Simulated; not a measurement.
SrBr₂ (fluorite) was relaxed with 5 functionals in a plane-wave code, cell and atoms free, the symmetry of the start kept (meshes: PBE 6×6×6, r2SCAN 6×6×6, PBEsol 6×6×6, LDA 6×6×6, HSE06 4×4×4). Spin-unpolarised throughout. Whether this structure exists isn't addressed.

The HSE06 result:
```
CELL_PARAMETERS angstrom
0.00000 3.70687 3.70687
3.70687 0.00000 3.70687
3.70687 3.70687 0.00000
ATOMIC_POSITIONS crystal
Sr 0.00000 0.00000 0.00000
Br 0.25000 0.25000 0.25000
Br 0.75000 0.75000 0.75000
```

Space group Fm-3m (No. 225), cubic; conventional cell a = 7.414 Å, 33.96 Å³ an atom. Sr is surrounded by 8 Br at 3.21 Å; Br is surrounded by 4 Sr at 3.21 Å.

Q: What lattice does PBE give?

A: a = 7.448 Å; the volume differs by +1.4 % from HSE06's. Sr has 8 Br at 3.23 Å; Br has 4 Sr at 3.23 Å.

Q: How does the cell change with LDA?

A: a = 7.190 Å; the volume differs by -8.8 % from HSE06's. Sr has 8 Br at 3.11 Å; Br has 4 Sr at 3.11 Å.

Q: Held at the r2SCAN cell, what mean stress do LDA and PBE find, and does its sign point to their own minimum?

A: Yes. LDA -2.64 GPa, and its relaxed volume is -8.5 % from r2SCAN's; PBE +0.55 GPa, and its relaxed volume is +1.8 % from r2SCAN's. Compression counts positive, so a positive stress asks for a larger cell.

Wall-clock times with 3 atoms in the input: LDA single point, 0.98 s; PBE band structure, 1.4 s; LDA relaxation, 2.5 s; PBEsol relaxation, 2.9 s; PBE relaxation, 3.2 s; r2SCAN relaxation, 7.1 s; HSE06 relaxation, 30 s. They ran on 2 threads (processor not recorded). The times give a sense of scale, and aren't a controlled comparison. The program was a development build.
